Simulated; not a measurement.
## Competing defect configurations in cubic perovskite KZnF3, charge 0

Calculated with an electronic-structure code (density functional theory, PAW, plane waves); no spin–orbit coupling unless a column names it. Supercell K8Zn9F24, charge 0, a = 8.105 Å, b = 8.105 Å, c = 8.105 Å, α = 90.00°, β = 90.00°, γ = 90.00°, the single k point (¼, ¼, ¼). All starts hold the same atoms, so total energies compare directly. Each was relaxed with PBEsol in a fixed cell; other functionals are single points on PBEsol atoms.

Starts (places in fractions of the cell):
- start 1: Zn started midway between two neighbours at (0.375, 0.375, 0.500)
- start 2: Zn started on a F site and F started in the widest void, 3.51 Å apart at the start at (0.250, 0.250, 0.500; 0.500, 0.500, 0.250)

Problem. Which start is likely to end lowest, and by about how much?

Solution. PBEsol: start 1, by 0.10 eV over the next; HSE06: start 1, by 0.06 eV over the next.

| start | PBEsol energy above the lowest (eV) | HSE06 energy above the lowest (eV) | moment (μB, PBEsol) | nearest atoms at the end (Å) |
| --- | --- | --- | --- | --- |
| start 1 | 0.00 | 0.00 | 0 (no spin) | F 2.23, F 2.40, F 2.41, Zn 2.53 |
| start 2 | 0.10 | 0.06 | 0 (no spin) | F 2.00, F 2.00, Zn 2.43, F 2.43 |

The functionals agree on the lowest. By HSE06 the Boltzmann weight of the second against the lowest is about 0.5 at 1000 K, before site counts and vibrations. In start 2 an atom moved over 1.2 Å, so the end is another structure than the start's name says.

Nearest atoms count from the first placed atom, else from the first vacant site. Each end is a point of small forces, not tested as a minimum, and a lower structure may exist that no start reached. The ideal cubic host may itself distort, and open points of one kind can be equal by symmetry.

Wall time of the runs with 41 atoms in the input: PBEsol relaxation (2 runs), 18 to 26 s each; HSE06 single point (2 runs), 42 to 44 s each. They ran on 8 threads of Intel Xeon 6975P-C or Intel Xeon Gold 6455B. Launch command: `dft run in.yaml --threads 8 --pin off --max-ram 13300MiB --runs-dir r --events-out ev --progress --plain`. The times give a sense of scale, and aren't a controlled comparison. The machines were shared with other jobs. The program was a development build.
